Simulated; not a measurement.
Computed with DFT PBE, scalar-relativistic, plane waves, PAW, and for the lanthanide a 4f-in-core norm-conserving potential. All cells share a 690 eV cutoff and Γ-centred k meshes spaced at most about 0.3 Å⁻¹ (about 0.25 or finer for metals, 2π included). No spin polarisation in the final relaxations.

Temperature and zero-point effects are left out.

Two relaxed structures of TbTl:

A.

```yaml
crystal:
  lattice:
    - [3.80462, 0.00000, 0.00000]
    - [0.00000, 3.80462, 0.00000]
    - [0.00000, 0.00000, 3.80462]
  atoms:
    - { symbol: Tb, position: [0.50000, 0.50000, 0.50000] }
    - { symbol: Tl, position: [0.00000, 0.00000, 0.00000] }
```

B.

```yaml
crystal:
  lattice:
    - [0.00000, 3.14648, 3.14648]
    - [3.14648, 0.00000, 3.14648]
    - [3.14648, 3.14648, 0.00000]
  atoms:
    - { symbol: Tb, position: [0.00000, 0.00000, 0.00000] }
    - { symbol: Tl, position: [0.50000, 0.50000, 0.50000] }
```

Question: Which would you expect to be lower, and how large is the difference?

Answer: A is lower, by 280 meV/atom. A has the caesium chloride type, space group Pm-3m (No. 221), 27.5 Å³/atom and no gap on its mesh; B has the rock salt type, space group Fm-3m (No. 225), 31.2 Å³/atom and no gap. Counting all near atoms (those within 1.25 times the shortest distance at each site; a plus sign parts nearer from farther groups), A has Tb 8+6, Tl 8+6 and B has Tb 6, Tl 6. The denser one is the lower, and pressure would at first widen the difference. Both come from invented guesses. The part of the Crystallography Open Database at hand lists TbTl in space group No. 221; sharing a group (Pm-3m) doesn't make a cell the listed structure.

Spin–orbit coupling, which can matter for Tl, is left out. Cells relaxed within their symmetry can be saddle points.

The lanthanide is trivalent by construction, without f bands, f moments or other valences.

Timing: of two of the runs behind this (PBE cell relaxation; inputs of 2 atoms), the shorter needed 56 s of wall time and the longer 86 s, on one thread of Intel Xeon at 2.5 GHz (Skylake/Cascade Lake). Launch command: `dft run input.yaml --threads 1 --pin off --max-ram 2560MiB --backend cpu --events-out ev --progress --plain --runs-dir out`. The hosts were shared with other jobs. The program was a development build.
